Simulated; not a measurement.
The elements of this relaxed trial crystal are hidden behind letters.

```
lattice vectors (Å)
  -3.1518    3.1518    6.2950
   3.1518   -3.1518    6.2950
   3.1518    3.1518   -6.2950
fractional positions
X 0.6103 0.6103 0.4791
X 0.1311 0.1311 0.5209
X 0.8689 0.3897 0.0000
X 0.3897 0.8689 0.0000
Z 0.0000 0.0000 0.0000
Q 0.5000 0.5000 0.0000
Q 0.7500 0.2500 0.5000
Q 0.2500 0.7500 0.5000
```

These are results of an electronic-structure code, DFT PBE, scalar-relativistic, plane waves, PAW, not measurements. Cutoff 420 eV, Γ-centred 8×8×8 mesh (8-atom cell), Gaussian smearing of 0.02 eV, no spin polarisation.

```
Space group                              : I-42m (No. 121)
Conventional cell                        : a = 6.304 Å, c = 12.590 Å
Volume per atom                          : 31.27 Å³
Density                                  : 5.40 g/cm³
Formation energy                         : −0.583 eV/atom
Gap on the 8×8×8 mesh of the 8-atom cell : 0.47 eV
```

Energies are uncorrected and count from the elements' standard states at the same level.

Q: X is a d-block element of period 5, Z is a p-block element of period 5 and Q is a p-block element of period 4. Which elements are they?

A: X = Cd, Z = Te, Q = Se, so the formula is Cd4TeSe3. Density times volume gives a mean mass of 5.40 × 31.27/1.6605 = 101.7 u per atom, and this set has 101.8 u. Cd is surrounded by 3 Se at 2.69–2.70 Å and 1 Te at 2.84 Å; Te is surrounded by 4 Cd at 2.84 Å; Se on a site of symmetry -42m has 4 Cd at 2.69 Å; 1 more site not described. Other sets within the hints have nearly the same mass, so mass alone doesn't settle it; this one was computed.

Spin–orbit coupling, which can matter for Te, is left out. Kohn–Sham gaps at this level usually fall short of measured ones. The missing spin–orbit coupling can work the other way here. Symmetry constrained the relaxation, so the result can be a saddle point.

Wall time of the runs with 8 atoms in the input, where recorded: PBE single point, 47 s; PBE cell relaxation (2 runs), 3.7 to 15 min each. They ran on one thread of Intel Xeon at 2.5 GHz (Skylake/Cascade Lake). Launch command: `dft run input.yaml --threads 1 --pin off --max-ram 2560MiB --backend cpu --events-out ev --progress --plain --runs-dir out`. The times give a sense of scale, and aren't a controlled comparison. The hosts were shared with other jobs. The program was a development build.
